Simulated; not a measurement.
6 guesses for TaAl3N4 and where they end

Computed with DFT PBE, scalar-relativistic, plane waves, PAW. All cells share a 420 eV cutoff and Γ-centred k meshes spaced at most about 0.3 Å⁻¹ (about 0.25 or finer for metals, 2π included). No spin polarisation in the final relaxations.

Each guess was relaxed in cell and atoms at zero pressure, within the symmetry of its start. Temperature and zero-point effects are left out. Coordination counts N atoms around Al and Ta (those within 1.25 times the shortest such distance or 1.15 times the sum of covalent radii). For orderings, «n of Z unlike» gives the unlike atoms among the Z nearest shared sites at the start, averaged over those sites.

```csv
guess,made from,start group,V start (Å³/atom),end group,V end (Å³/atom),coordination at the end,gap on mesh (eV),E over the lowest end (meV/atom)
1,"Ta/Al on rock salt sites, 5.0 of 12 unlike",Pmmm,13.1,Pmmm,9.2,"Ta 6, Al 6",0,41
2,"Ta/Al on nickel arsenide sites, 1.0 of 2 unlike",P-3m1,13.1,P-3m1,9.2,"Ta 6, Al 6",0,0
3,"Ta/Al on tungsten carbide sites, 3.0 of 8 unlike",P-6m2,13.1,?,?,?,?,?
4,"Ta/Al on rock salt sites, 4.0 of 12 unlike",P4/mmm,13.1,P4/mmm,9.3,"Ta 6, Al 6",0,35
5,"Ta/Al on zinc blende sites, 6.0 of 12 unlike",P-43m,13.1,P-43m,11.6,"Ta 4, Al 4",0,104
6,"Ta/Al on rock salt sites, 6.0 of 12 unlike",I4/mmm,13.1,I4/mmm,9.3,"Ta 6, Al 6",0,133
```

Guess 3 as it starts:

```yaml
crystal:
  lattice:
    - [6.26660, 0.00000, 0.00000]
    - [-3.13330, 5.42703, 0.00000]
    - [0.00000, 0.00000, 3.08026]
  atoms:
    - { symbol: Ta, position: [0.33333, 0.66667, 0.50000] }
    - { symbol: Al, position: [0.83333, 0.66667, 0.50000] }
    - { symbol: Al, position: [0.83333, 0.16667, 0.50000] }
    - { symbol: Al, position: [0.33333, 0.16667, 0.50000] }
    - { symbol: N, position: [0.16667, 0.83333, 0.00000] }
    - { symbol: N, position: [0.16667, 0.33333, 0.00000] }
    - { symbol: N, position: [0.66667, 0.83333, 0.00000] }
    - { symbol: N, position: [0.66667, 0.33333, 0.00000] }
```

Question: Predict the end of this guess and its energy over the lowest end.

Answer: It ends in Ta and Al ordered on tungsten carbide sites, space group P-6m2 (No. 187), with a = 5.754 Å, c = 2.696 Å, 9.7 Å³/atom and no gap; its coordination is Ta 6, Al 6. It lies 0.39 eV/atom over the lowest end, above guess 6 and so the highest of the set. Counting N atoms around Al and Ta, this end and the lowest (guess 2) both have Ta 6, Al 6.

```cif
data_structure
_symmetry_space_group_name_H-M 'P-6m2'
_symmetry_Int_Tables_number 187
_cell_length_a 5.7539
_cell_length_b 5.7539
_cell_length_c 2.6962
_cell_angle_alpha 90.000
_cell_angle_beta 90.000
_cell_angle_gamma 120.000
_cell_volume 77.31
loop_
_atom_site_label
_atom_site_type_symbol
_atom_site_symmetry_multiplicity
_atom_site_Wyckoff_symbol
_atom_site_fract_x
_atom_site_fract_y
_atom_site_fract_z
_atom_site_occupancy
Ta1 Ta 1 b 0.00000 0.00000 0.50000 1
Al1 Al 3 k 0.49337 0.98674 0.50000 1
N1 N 3 j 0.83005 0.16995 0.00000 1
N2 N 1 c 0.33333 0.66667 0.00000 1
```

The zero of energy is the elements' standard structures at the same level (N₂ as a molecule); no fitted shifts are applied.

Question: Is the lowest end bound against the elements?

Answer: Yes: its formation energy is −0.97 eV/atom. Whether it is stable depends on the other phases of the system, which aren't compared here.

The k mesh leaves some 4 meV/atom of noise in the energy of each metallic cell. Spin–orbit coupling, which can matter for Ta, is left out. A magnetic state wasn't ruled out in cells without spin, among them P-43m. With atoms moved at random, P-43m came back. Other cells relaxed within their symmetry can be saddle points. A lower structure may well exist outside this small set. Some candidate types were left out of the draw beforehand, so a known form may be missing.

Time and hardware: 6 of the runs behind this (PBE cell relaxation; inputs of 8 atoms) took 60 s to 6.2 min of wall time each (median 3.1 min), on one thread of Intel Xeon at 2.5 GHz (Skylake/Cascade Lake). Launch command: `dft run input.yaml --threads 1 --pin off --max-ram 2560MiB --backend cpu --events-out ev --progress --plain --runs-dir out`. The hosts were shared with other jobs. The program was a development build.
